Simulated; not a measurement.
An input:

```yaml
crystal:
  lattice:
    - [2.7852403611, 0.0, 0.0]
    - [-1.3926201805, 2.4120889083, 0.0]
    - [0.0, 0.0, 9.7145897813]
  atoms:
    - { symbol: Mo, position: [1.0, 1.0, 0.0] }
    - { symbol: Mo, position: [1.0, 1.0, 0.5] }
    - { symbol: Mo, position: [0.3333333333, 0.6666666667, 0.25] }
    - { symbol: Mo, position: [0.6666666667, 0.3333333333, 0.75] }
hamiltonian:
  xc: rpbe
  pseudopotentials:
    kind: paw
    paw:
      Mo: "pseudopotentials/Mo.paw"
basis:
  ecutwfc: 420
  fft_grid_basis: typed
kpoints:
  mp_grid: { grid: [17, 17, 5], shift: [0, 0, 0] }
magnetization:
  spin_polarized: false
scf:
  occupations: { method: fermi_dirac, width: 0.1 }
```

and its output:

```
Engine: dft, aarch64-unknown-linux-gnu
Pseudopotentials: kind: paw
Pseudopotential: Mo, paw, valence charge 14, recommended cutoff 420 eV (normal) 
Functional definition: RPBE
  parameter kappa = 0.804
  parameter beta = 0.06672455060314922
  exchange = rpbe_x(kappa = kappa, mu = beta*pi^2/3)
  correlation = pbe_c(beta = beta)
Crystal: 4 atoms, lattice volume = 65.265 Å³
Basis set: ecut = 420 eV, 1293 PW (Γ)
Bands: 34, of which v1, the nominal top of the filled ones, is band 28 counted from 1 (27 counted from 0)
Symmetry: 24 space group operations
Space group: P63/mmc (ITA 194), of the structure as read, at distance tolerance 4.0e-5 Å
k-points: 99 of 1445
Non-local potential: Mo, projectors of the file, l = 0: 3, l = 1: 2, l = 2: 2, l = 3: 1
PAW form: soft (Blöchl's): semilocal exchange-correlation on the pseudo side does not see the compensation charge
PAW frozen core: Mo, regenerated for the run's functional, and the local potential with it (the file was generated under x = pbe(κ = 0.804, μ = 0.2195149727645171), c = pbe(β = 0.06672455060314922))
PAW one-centre angular grid: Mo, 590 points (default); XC on 64 Gauss nodes
Initial density: superposition of atomic densities (neutral atoms: chi_scale 0, normalization atom), corrected by the library's trained network
Initial wavefunctions: pseudopotential atomic-orbital guess
Functional: x = rpbe, c = pbe(β = 0.06672455060314922)
SCF iter   1: F=—  HF=-19850.521473 eV  |F-HF|=—  |Δ(HF+E_count)|=         —  Δρ=6.20e-3  dr2=3.89e-2  ethr=1.77e-3  ⟨swp⟩=4.9  Hψ=11992  notcnv=0
SCF iter   2: F=—  HF=-19850.518051 eV  |F-HF|=—  |Δ(HF+E_count)|=   3.42e-3  Δρ=3.28e-3  dr2=9.49e-3  ethr=6.94e-5  ⟨swp⟩=1.4  Hψ=4265  notcnv=0
SCF iter   3: F=—  HF=-19850.516719 eV  |F-HF|=—  |Δ(HF+E_count)|=   1.33e-3  Δρ=5.44e-4  dr2=1.62e-4  ethr=1.69e-5  ⟨swp⟩=2.0  Hψ=4404  notcnv=0
SCF iter   4: F=—  HF=-19850.516689 eV  |F-HF|=—  |Δ(HF+E_count)|=   3.00e-5  Δρ=8.56e-5  dr2=3.23e-6  ethr=2.89e-7  ⟨swp⟩=2.1  Hψ=4451  notcnv=0
SCF iter   5: F=—  HF=-19850.516687 eV  |F-HF|=—  |Δ(HF+E_count)|=   1.76e-6  Δρ=1.55e-5  dr2=1.18e-7  ethr=5.77e-9  ⟨swp⟩=2.4  Hψ=5618  notcnv=0
SCF iter   6: F=-19850.516687 eV  HF=-19850.516687 eV  |F-HF|=8.11e-10  |Δ(HF+E_count)|=   3.73e-9  Δρ=2.68e-6  dr2=3.71e-9  ethr=1.79e-10  ⟨swp⟩=2.0  Hψ=6553  notcnv=0
SCF 1 converged in 6 iterations: F = -19850.516687 eV  dr2 = 3.71e-9
SCF converged after 6 iterations
Free energy (F): -19850.516687 eV
Harris-Foulkes:  -19850.516687 eV  (|F-HF|=8.11e-10)
Internal energy: -19850.339010 eV  (E = F + TS)
E sigma→0 (E₀):  -19850.427849 eV
Entropy (-TS):   -0.177677 eV (-44.419 meV/atom)
Fermi energy:    19.832873 eV
--- Per-component energies (eV) ---
  E_band       = -264.394476
  E_kinetic    = 1760.672250
  E_local      = -3273.232313  (includes V_loc(G=0)·N_el)
  E_nonlocal   = 568.666060
  E_hartree    = 1082.896719
  E_xc         = -732.964652
  E_vxc        = -913.513573  (∫ρ·V_xc dr)
  E_paw        = -12832.299711  (= ΣΔE_a)
  E_vpaw       = -572.780590  (= ΣTr[D̂ρ^β])
  E_aug_tail   = 0.000182  (compensation charges beyond the density's cutoff)
  E_ewald      = -6423.713215
  E_core_change = -0.364330  (= ΣΔE_core)
  E_smearing   = -0.177677  (= −TS)
  E_closure    = 0.000000  (closes the sum)
  Σ components = -19850.516687   (vs F -19850.516687, Δ=0.00e0)
```

Run time: the run behind this (4 atoms in its input) took 4.2 s (wall time) on 2 threads (processor not recorded). The program was a development build.
